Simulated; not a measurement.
This is a relaxation of cell and atoms with a PAW code on an ordered 8-atom cell of AlBP₂ on the zincblende lattice (P-4m2); the level of theory is r2SCAN. It starts from the PBE minimum.

Input file:
```yaml
crystal:
  lattice:
    - [3.5024587843, 0.0, 0.0]
    - [0.0, 3.5024587843, 0.0]
    - [0.0, 0.0, 10.4142465889]
  atoms:
    - { symbol: B, position: [0.5, 0.0, 0.8951179416] }
    - { symbol: P, position: [0.5, 0.5, 0.0] }
    - { symbol: B, position: [0.0, 0.5, 0.1048820584] }
    - { symbol: P, position: [0.0, 0.0, 0.2090606465] }
    - { symbol: Al, position: [0.5, 0.0, 0.3560434628] }
    - { symbol: P, position: [0.5, 0.5, 0.5] }
    - { symbol: Al, position: [0.0, 0.5, 0.6439565372] }
    - { symbol: P, position: [0.0, 0.0, 0.7909393535] }
kpoints:
  mp_grid: { grid: [6, 6, 2] }
hamiltonian:
  xc: r2scan
scf:
  occupations: { method: fermi_dirac, width: 0.02 }
relax:
  f_tol: 0.005
  cell: {}
```

Command: `dft run input.yaml --threads 4 --pin off --max-ram 6451MiB --backend cpu --events-out ev --progress --plain --runs-dir out`. Wall time 14 s on 4 threads of Arm Neoverse V1, on a shared host, load about 0.9 per core; peak host memory 0.59 GiB.

Abridged output:
```
Functional definition: r2SCAN
Crystal: 8 atoms, lattice volume = 127.754 Å³
Basis set: ecut = 500 eV, 3221 PW (Γ)
Bands: 24, of which v1, the nominal top of the filled ones, is band 16 counted from 1 (15 counted from 0)
Symmetry: 8 space group operations
Space group: P-4m2 (ITA 115)
k-points: 20 of 72
SCF 1 converged in 7 iterations: F = -4433.556478 eV  dr2 = 6.18e-9
relax step 1: F+E_penalty+E_count = -4433.55647753 eV  max|allowed force component| = 1.550e-1 eV/Å  Δτ_max = 0.0000 Å  P = -1.170 GPa  Ω = 127.754 Å³
SCF 2 converged in 4 iterations: F = -4433.562810 eV  dr2 = 6.88e-7
relax step 2: F+E_penalty+E_count = -4433.56280991 eV  max|allowed force component| = 1.740e-2 eV/Å  Δτ_max = 0.0110 Å  P = -0.269 GPa  Ω = 126.874 Å³
SCF 3 converged in 4 iterations: F = -4433.563096 eV  dr2 = 4.80e-8
relax step 3: F+E_penalty+E_count = -4433.56309562 eV  max|allowed force component| = 3.212e-3 eV/Å  Δτ_max = 0.0010 Å  P = +0.009 GPa  Ω = 126.579 Å³
SCF 4 converged in 4 iterations: F = -4433.562997 eV  dr2 = 6.56e-11
relax step 4: F+E_penalty+E_count = -4433.56299678 eV  max|allowed force component| = 3.178e-3 eV/Å  Δτ_max = 0.0000 Å  P = +0.009 GPa  Ω = 126.579 Å³  (SCF on a basis re-selected at this cell)
Free energy (F): -4433.562997 eV
Fermi energy:    7.668907 eV
--- Forces (eV/Å), atoms counted from 1 ---
  atom   1  B       0.00000      0.00000    -0.00147
  atom   2  P       0.00000      0.00000      0.00000
  atom   3  B       0.00000      0.00000      0.00147
  atom   4  P       0.00000      0.00000    -0.00025
  atom   5  Al      0.00000      0.00000      0.00318
  atom   6  P       0.00000      0.00000      0.00000
  atom   7  Al      0.00000      0.00000    -0.00318
  atom   8  P       0.00000      0.00000      0.00025
--- Stress (GPa, compression-positive) ---
        0.004459       0.000000       0.000000
        0.000000       0.004459       0.000000
        0.000000       0.000000       0.018626
  P = ⅓ Tr σ = 0.0092 GPa (0.092 kbar)
--- Relaxed structure (3 steps of the walk, 3 accepted, 1 SCFs on fresh bases) ---
  F+E_penalty+E_count = -4433.56299678 eV   max|allowed force component| = 3.178e-3 eV/Å
  cell:  # Å, volume = 126.5789 Å³
    - [3.495633, 0.000000, 0.000000]
    - [0.000000, 3.495633, 0.000000]
    - [0.000000, 0.000000, 10.358802]
  atoms:
    - { symbol: B, position: [0.500000, 0.000000, 0.894742] }
    - { symbol: P, position: [0.500000, 0.500000, 0.000000] }
    - { symbol: B, position: [0.000000, 0.500000, 0.105258] }
    - { symbol: P, position: [0.000000, 0.000000, 0.210107] }
    - { symbol: Al, position: [0.500000, 0.000000, 0.356497] }
    - { symbol: P, position: [0.500000, 0.500000, 0.500000] }
    - { symbol: Al, position: [0.000000, 0.500000, 0.643503] }
    - { symbol: P, position: [0.000000, 0.000000, 0.789893] }
```

In 3 steps the volume changed by -0.9 %; between the first SCF and the last, each on a basis chosen for its cell, the energy fell by 0.8 meV an atom. Final cell: the symmetry is P-4m2 (No. 115, tetragonal); conventional cell a = 3.496 Å, c = 10.359 Å, 15.82 Å³ an atom. B is surrounded by 4 P at 2.06 Å; P is surrounded by 4 B at 2.06 Å; P is surrounded by 2 B at 2.06 Å and 2 Al at 2.31 Å; Al is surrounded by 4 P at 2.29–2.31 Å; P is surrounded by 4 Al at 2.29 Å.

All values are calculated for a non-magnetic cell, which may be hypothetical.
